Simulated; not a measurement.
**InCuTe2: how the settings move a single-point run**

Aim: see which settings change the result for InCuTe2, by how much, and at what cost. The cell is built on a prototype (ordering on zincblende) and needn't be the phase found in nature.

Program: an electronic-structure code. Level of theory: reference: DFT, HSE06, plane waves, PAW. These are calculated values, not measurements.

3 further runs of the same task are left out: 1 for a known fault of the program, 2 that didn't finish.

## (1) The system as given

Symmetry: P-4m2, No. 115, tetragonal system. Conventional cell: a = 4.419 Å, b = 4.419 Å, c = 6.222 Å, α = 90.00°, β = 90.00°, γ = 90.00°. Cu (site symmetry -4m2) is surrounded by 4 Te at 2.59 Å. Te (site symmetry 2mm) is surrounded by 2 Cu at 2.59 Å and 2 In at 2.82 Å. Around In (site symmetry -4m2) lie 4 Te at 2.82 Å.

Coordinates:

```cif
data_structure
_symmetry_space_group_name_H-M 'P 1'
_symmetry_Int_Tables_number 1
_cell_length_a 4.4193
_cell_length_b 4.4193
_cell_length_c 6.2224
_cell_angle_alpha 90.000
_cell_angle_beta 90.000
_cell_angle_gamma 90.000
_cell_volume 121.53
loop_
_atom_site_label
_atom_site_type_symbol
_atom_site_fract_x
_atom_site_fract_y
_atom_site_fract_z
_atom_site_occupancy
Cu1 Cu 0.00000 0.00000 0.00000 1
Te1 Te 0.00000 0.50000 0.21765 1
In1 In 0.50000 0.50000 0.50000 1
Te2 Te 0.50000 0.00000 0.78235 1
```

## (2) Baseline

Contents of input.yaml:

```yaml
crystal:
  lattice:
    - [4.4193155442, 0.0, 0.0]
    - [0.0, 4.4193155442, 0.0]
    - [0.0, 0.0, 6.2224260304]
  atoms:
    - { symbol: Cu, position: [0.0, 0.0, 0.0] }
    - { symbol: Te, position: [0.0, 0.5, 0.2176542717] }
    - { symbol: In, position: [0.5, 0.5, 0.5] }
    - { symbol: Te, position: [0.5, 0.0, 0.7823457283] }
kpoints:
  mp_grid: { grid: [4, 4, 2] }
hamiltonian:
  xc: hse06
scf:
  occupations: { method: fermi_dirac, width: 0.02 }
  n_extra_bands: 5
output:
  forces: true
  stress: true
  eigenvalues: true
  write_density: true
  write_potential: true
  elf: true
  volumetric_format: npy
```

The run is started by

```
dft run input.yaml --threads 4 --pin off --max-ram 3686MiB --backend cpu --events-out ev --progress --plain --runs-dir out
```

## (3) Changing settings: exchange pbe, correlation pbe, coeff 0.35, omega 0.5

Changes to input.yaml since step 2:

```diff
@@ -13,3 +13,3 @@
 hamiltonian:
-  xc: hse06
+  xc: { exchange: pbe, correlation: pbe, exx: { coeff: 0.35, omega: 0.5 } }
 scf:
@@ -21,5 +21 @@
   eigenvalues: true
-  write_density: true
-  write_potential: true
-  elf: true
-  volumetric_format: npy
```

## (4) Changed: exchange pbe, correlation pbe, coeff 0.3, omega 0.3

Changes to input.yaml since step 2:

```diff
@@ -13,3 +13,3 @@
 hamiltonian:
-  xc: hse06
+  xc: { exchange: pbe, correlation: pbe, exx: { coeff: 0.3, omega: 0.3 } }
 scf:
@@ -21,5 +21 @@
   eigenvalues: true
-  write_density: true
-  write_potential: true
-  elf: true
-  volumetric_format: npy
```

## (5) Variant: occupations.method gaussian, occupations.width 0.001

Changes to input.yaml since step 2:

```diff
@@ -15,3 +15,3 @@
 scf:
-  occupations: { method: fermi_dirac, width: 0.02 }
+  occupations: { method: gaussian, width: 0.001 }
   n_extra_bands: 5
@@ -21,5 +21 @@
   eigenvalues: true
-  write_density: true
-  write_potential: true
-  elf: true
-  volumetric_format: npy
```

Q: Predict the outcome of this session. Wanted: for each run, ending; energy change; pressure; gap; force.

**Answer**, as computed:

| run | ending | energy change | pressure (GPa) | gap (eV) | force (eV/Å) | cycles | time |
| --- | --- | --- | --- | --- | --- | --- | --- |
| reference | converged | 0 | 0.3 | 0.83 | 0.25 | 26 | 32 s |
| 1: exchange pbe, correlation pbe, coeff 0.35, omega 0.5 | converged | not comparable | 0.7 | 0.65 | 0.25 | 31 | 34 s |
| 2: exchange pbe, correlation pbe, coeff 0.3, omega 0.3 | converged | not comparable | 0.3 | 0.82 | 0.28 | 26 | 33 s |
| 3: occupations.method gaussian, occupations.width 0.001 | converged | 0.0 meV/atom (σ→0) | 0.3 | 0.83 | 0.25 | - | 37 s |

Times don't compare one to one where runs were asked for different outputs or read a saved state (see the inputs); cycles may leave out searches for a lower state.

Residual by cycle in the longest SCF loop of each run; runs are numbered as in the table. The quantity is the density residual dr2, in eV.

| cycle | reference | run 1 | run 2 | run 3 |
| --- | --- | --- | --- | --- |
| 1 | 9.8e-4 | 0.00115 | 0.00114 | 0.00147 |
| 2 | 6.4e-4 | 0.00134 | 0.00106 | 5.8e-4 |
| 3 | 0.00121 | 0.00183 | 0.00129 | 5.3e-4 |
| 4 | 2.1e-5 | 1.4e-4 | 7.0e-5 | 2.7e-5 |
| 5 | 3.3e-6 | 1.2e-5 | 6.3e-6 | 2.3e-6 |
| 6 | 2.8e-7 | 9.8e-7 | 4.9e-7 | 4.8e-7 |
| 7 | 8.5e-8 | 4.1e-7 | 3.1e-7 | 6.8e-8 |
| 8 | 6.2e-9 | 8.4e-8 | 5.7e-8 | 1.9e-8 |
| 9 | 1.9e-9 | 3.7e-9 | 4.6e-10 | 1.7e-9 |
| 10 | 2.2e-10 | 7.6e-10 | 6.6e-10 | 1.1e-9 |
| 11 | - | - | - | 3.6e-10 |

**Reading.** «occupations.method gaussian, occupations.width 0.001» leaves the energy as it was. The gap of the reference lacks spin-orbit coupling, though the cell holds Te.

Timing: 4 timed runs behind this (inputs of 4 atoms) needed 32 to 37 s of wall time each, on 4 threads of Arm Neoverse V1. Among them: HSE06 single point, 32 s. The hosts were shared with other jobs. The program was a development build.
